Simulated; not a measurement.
The elements of this relaxed trial crystal are hidden behind letters.

```
lattice vectors (Å)
   4.4052    0.0000    0.0000
   0.0000    8.8020    0.0000
   0.0000    0.0000    6.2133
fractional positions
X 0.5000 0.2496 0.4999
X 0.0000 0.5000 0.9996
X 0.5000 0.7504 0.4999
Z 0.0000 0.0000 0.0001
Q 0.0000 0.2498 0.2501
Q 0.5000 0.5000 0.7497
Q 0.0000 0.7502 0.2501
Q 0.5000 0.0000 0.7505
```

Method: DFT PBE, scalar-relativistic, plane waves, PAW. Cutoff 420 eV, Γ-centred 6×4×6 mesh (8-atom cell), Gaussian smearing of 0.02 eV, no spin polarisation.

| Property | Result |
| --- | --- |
| Space group | Pmm2 (No. 25) |
| Conventional cell | a = 4.405 Å, b = 8.802 Å, c = 6.213 Å |
| Volume per atom | 30.11 Å³ |
| Density | 4.40 g/cm³ |
| Formation energy | −0.168 eV/atom |
| Gap on the 6×4×6 mesh of the 8-atom cell | 0.71 eV |

Energies are uncorrected and count from the elements' standard states at the same level.

**Question.** X is a p-block element of period 3, Z is a p-block element of period 4 and Q is a p-block element of period 5. Which elements are they?

**Answer.** X = Al, Z = Ga, Q = Sb, so the formula is Al3GaSb4. Density times volume gives a mean mass of 4.40 × 30.11/1.6605 = 79.8 u per atom, and this set has 79.7 u. Al on a site of symmetry m has 4 Sb at 2.69–2.70 Å; Ga has 4 Sb at 2.69 Å; around Sb on a site of symmetry m lie 1 Ga at 2.69 Å and 3 Al at 2.69–2.70 Å; 3 more sites not described. Other sets within the hints have nearly the same mass, so mass alone doesn't settle it; this one was computed.

Spin–orbit coupling, which can matter for Sb, is left out. Kohn–Sham gaps at this level usually fall short of measured ones. The missing spin–orbit coupling can work the other way here. A structure relaxed within its symmetry needn't be a true minimum.

Wall time of the runs with 8 atoms in the input, where recorded: PBE single point, 25 s; PBE cell relaxation (2 runs), 3 to 7.2 min each. They ran on one thread of Intel Xeon at 2.5 GHz (Skylake/Cascade Lake). Launch command: `dft run input.yaml --threads 1 --pin off --max-ram 2560MiB --backend cpu --events-out ev --progress --plain --runs-dir out`. The times give a sense of scale, and aren't a controlled comparison. The hosts were shared, so the times are rough. The program was a development build.
